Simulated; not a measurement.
## Which functional gives which lattice for ScB$_{2}$?

Starting cell:

```
Sc B
1.0
     3.14598    0.00000    0.00000
    -1.57299    2.72450    0.00000
     0.00000    0.00000    3.52901
Sc B
1 2
Direct
  0.00000 0.00000 0.00000
  0.33333 0.66667 0.50000
  0.66667 0.33333 0.50000
```

Plane waves and PAW, scalar-relativistic (no spin–orbit coupling), 8×8×8 k-mesh. No spin polarisation. In the setting of the table the starting cell (space group P6/mmm) has 3.146 × 3.146 × 3.529 Å, angles 90.0 / 90.0 / 120.0°. Each functional was followed to zero pressure with shape and atoms relaxed, then fitted over four more volumes within ±4 % of it.

Task: What cell, stiffness and gap does each give?

Result: 
```
         functional  V0 (Å³/atom)                                                  cell  B0 (GPa)  B′ from the pressures               gap on the mesh  cutoff (eV)
r2SCAN + D3(BJ)-ATM          9.96  3.133 × 3.133 × 3.514 Å, angles 90.0 / 90.0 / 120.0°       199                    3.8  zero (metallic on this mesh)          500
      BLYP + D3(BJ)          9.61  3.090 × 3.090 × 3.487 Å, angles 90.0 / 90.0 / 120.0°       202                    3.8  zero (metallic on this mesh)          420
          RPBE + D4          9.58  3.102 × 3.102 × 3.447 Å, angles 90.0 / 90.0 / 120.0°       203                    3.8  zero (metallic on this mesh)          420
    revPBE + D3(BJ)          9.63  3.101 × 3.101 × 3.468 Å, angles 90.0 / 90.0 / 120.0°       203                    3.8  zero (metallic on this mesh)          420
             PBEsol          9.82  3.125 × 3.125 × 3.485 Å, angles 90.0 / 90.0 / 120.0°       199                    3.8  zero (metallic on this mesh)          420
```

The volumes span 4.0 %, from RPBE + D4 to r2SCAN + D3(BJ)-ATM, while B0 hardly moves (199 to 203 GPa). Pairwise dispersion terms leave out the screening by a metal's electrons, and so tend to pull metals in too far.

Points behind the fit for BLYP + D3(BJ):

| V (Å³/atom) | E − Emin (meV/atom) | P (GPa) |
| --- | --- | --- |
| 9.227 | 10.50 | 8.98 |
| 9.420 | 2.58 | 4.30 |
| 9.612 | 0.00 | 0.06 |
| 9.804 | 2.31 | -3.81 |
| 9.996 | 9.02 | -7.31 |

Time and hardware: 30 of the runs behind this (inputs of 3 atoms) took 1.4 to 4.2 s of wall time each (median 1.8 s), on 4 threads of Arm Neoverse V1. Launch command: `dft run input.yaml --threads 4 --pin off --max-ram 8192MiB --backend cpu --events-out ev --progress --plain --runs-dir out`. The hosts were shared with other jobs. The program was a development build.
